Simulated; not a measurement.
Computed with an electronic-structure code, DFT PBE, scalar-relativistic, plane waves, PAW. All cells share a 420 eV cutoff and Γ-centred k meshes spaced at most about 0.3 Å⁻¹ (about 0.25 or finer for metals, 2π included). No spin polarisation.

These are static total energies at zero pressure.

Two forms of Al₂BAs₃ were relaxed alike.

1.

```cif
data_structure
_symmetry_space_group_name_H-M 'P6_3mc'
_symmetry_Int_Tables_number 186
_cell_length_a 3.8219
_cell_length_b 3.8219
_cell_length_c 19.2603
_cell_angle_alpha 90.000
_cell_angle_beta 90.000
_cell_angle_gamma 120.000
_cell_volume 243.64
loop_
_atom_site_label
_atom_site_type_symbol
_atom_site_symmetry_multiplicity
_atom_site_Wyckoff_symbol
_atom_site_fract_x
_atom_site_fract_y
_atom_site_fract_z
_atom_site_occupancy
Al1 Al 2 b 0.33333 0.66667 0.00587 1
Al2 Al 2 b 0.33333 0.66667 0.32886 1
B1 B 2 b 0.33333 0.66667 0.67008 1
As1 As 2 b 0.33333 0.66667 0.13553 1
As2 As 2 b 0.33333 0.66667 0.45645 1
As3 As 2 b 0.33333 0.66667 0.77921 1
```

2.

```cif
data_structure
_symmetry_space_group_name_H-M 'P4mm'
_symmetry_Int_Tables_number 99
_cell_length_a 3.5832
_cell_length_b 3.5832
_cell_length_c 8.1080
_cell_angle_alpha 90.000
_cell_angle_beta 90.000
_cell_angle_gamma 90.000
_cell_volume 104.10
loop_
_atom_site_label
_atom_site_type_symbol
_atom_site_symmetry_multiplicity
_atom_site_Wyckoff_symbol
_atom_site_fract_x
_atom_site_fract_y
_atom_site_fract_z
_atom_site_occupancy
Al1 Al 1 a 0.00000 0.00000 0.91568 1
Al2 Al 1 b 0.50000 0.50000 0.50763 1
B1 B 1 b 0.50000 0.50000 0.24064 1
As1 As 1 a 0.00000 0.00000 0.60727 1
As2 As 1 a 0.00000 0.00000 0.23995 1
As3 As 1 b 0.50000 0.50000 0.98882 1
```

Problem. Which form is favoured at zero pressure, and by what margin per atom?

Solution. Cell 1 is lower, by 0.32 eV/atom. Cell 1 has Al and B ordered on wurtzite sites, space group P6_3mc (No. 186), 20.3 Å³/atom and a gap of 0.19 eV on its mesh; cell 2 has space group P4mm (No. 99), 17.4 Å³/atom and no gap. The shortest distance is 2.10 Å (B–As) in cell 1 and 2.04 Å (B–As) in cell 2. The lower one is the more open, so pressure narrows the difference. In cell 1, Al on its first site has 4 As at 2.40–2.50 Å; around B lie 1 As at 2.10 Å and 3 As at 2.30 Å; As on its first site has 3 B at 2.30 Å and 1 Al at 2.50 Å; 3 more sites not described. In cell 2, around Al on its first site lie 6 As at 2.50–2.63 Å; around B lie 1 As at 2.04 Å, 1 Al at 2.16 Å and 4 As at 2.53 Å; As on its first site has 1 Al at 2.50 Å, 4 Al at 2.66 Å and 1 As at 2.98 Å; 3 more sites not described. Both come from invented guesses. The lowest form computed isn't among them: it has Al and B ordered on zinc blende sites, space group I-4m2 (No. 119), 20.1 Å³/atom and lies 30 meV/atom below the best shown.

Kohn–Sham gaps at this level usually fall short of measured ones. Cells relaxed within their symmetry can be saddle points. Some types were kept out of the candidates beforehand, so the set may lack a known form.
